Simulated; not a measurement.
**AuSb2 (CdI2 type): equation of state**

The task here is to estimate one member of a computed series from the others.

Method: DFT PBE, scalar-relativistic, plane waves, PAW.

2 further runs of the same task are left out: 1 that didn't finish, 1 set aside as unsound or not needed.

### Starting point

It takes space group P-3m1 (No. 164, trigonal). The conventional cell has a = 4.188 Å, b = 4.188 Å, c = 5.052 Å, α = 90.00°, β = 90.00°, γ = 120.00°. Au (site symmetry -3m) is surrounded by 6 Sb at 2.82 Å. Sb (site symmetry 3m) has 3 Au at 2.82 Å and 3 Sb at 3.24 Å as nearest neighbours.

Structure file:

```xyz
3
Lattice="4.1884 0.0000 0.0000 -2.0942 3.6272 0.0000 0.0000 0.0000 5.0523" Properties=species:S:1:pos:R:3 pbc="T T T"
Au    0.0000    0.0000    0.0000
Sb    0.0000    2.4182    1.4516
Sb    2.0942    1.2091    3.6007
```

An earlier run at PBE left this cell at 25.585 Å³/atom and 0.00 GPa (10×10×8 mesh).

Volume factors to run: 0.980, 1.020, 0.960, 1.040, 1.070, 1.100, 0.945.

Set-up of the first run:

input.yaml

```yaml
crystal:
  lattice:
    - [4.1602723953, 0.0, 0.0]
    - [-2.0801361977, 3.602901581, 0.0]
    - [0.0, 0.0, 5.0183600248]
  atoms:
    - { symbol: Au, position: [0.0, 0.0, 0.0] }
    - { symbol: Sb, position: [0.3333333333, 0.6666666667, 0.2873086958] }
    - { symbol: Sb, position: [0.6666666667, 0.3333333333, 0.7126913042] }
basis:
  ecutwfc: 420
  ecutrho_ratio: 4
kpoints:
  mp_grid: { grid: [10, 10, 8] }
hamiltonian:
  xc: pbe
scf:
  occupations: { method: gaussian, width: 0.05 }
output:
  forces: true
  stress: true
  eigenvalues: true
relax:
  f_tol: 0.01
  max_steps: 40
  cell: { stress_tol: 0.1, fix: [volume] }
```

Launch:

```sh
$ dft run input.yaml --threads 2 --pin off --max-ram 2662MiB --backend cpu --events-out ev --progress --plain --runs-dir out
```

Steps of the session up to this table: Volume × 0.980; At 1.020 of the relaxed volume; Volume × 0.960; Volume × 1.040; Scaling the volume by 1.070; At 1.100 of the relaxed volume; At 0.945 of the relaxed volume.

One table of the session follows, with a row left open; its other results are not shown here.

It belongs to the step «Energy and pressure against volume». 

```
volume (Å³/atom)  energy (meV/atom)  pressure (GPa)
          24.178              17.28            4.25
          24.562                  ?               ?
          25.073               2.13            1.35
          25.585               0.00            0.00
          26.097               1.88           -1.13
          26.609               6.36           -1.67
          27.376              16.62           -2.52
          28.144              29.41           -2.87
```

Q: Estimate the row for volume (Å³/atom) = 24.562 from the others.

Worked estimate for «energy (meV/atom)». A straight line through the neighbours (24.178, 17.28) and (25.073, 2.13) gives 17.28 + (2.13 − 17.28) × (24.562 − 24.178) / (25.073 − 24.178) = 10.78; a parabola fitted to 3 rows on both sides gives 9.00.

**Answer.** energy (meV/atom): 8.81; pressure (GPa): 2.90. In «energy (meV/atom)» the line misses by +1.97 and the parabola by +0.19.

Wall times with 3 atoms in the input, where recorded: PBE fixed-volume relaxation (7 runs), 14 to 36 s each; PBE single point, 33 s. They ran on 2 threads of Arm Neoverse V2. This isn't a like-for-like benchmark. The hosts were shared, and the program was a development build.
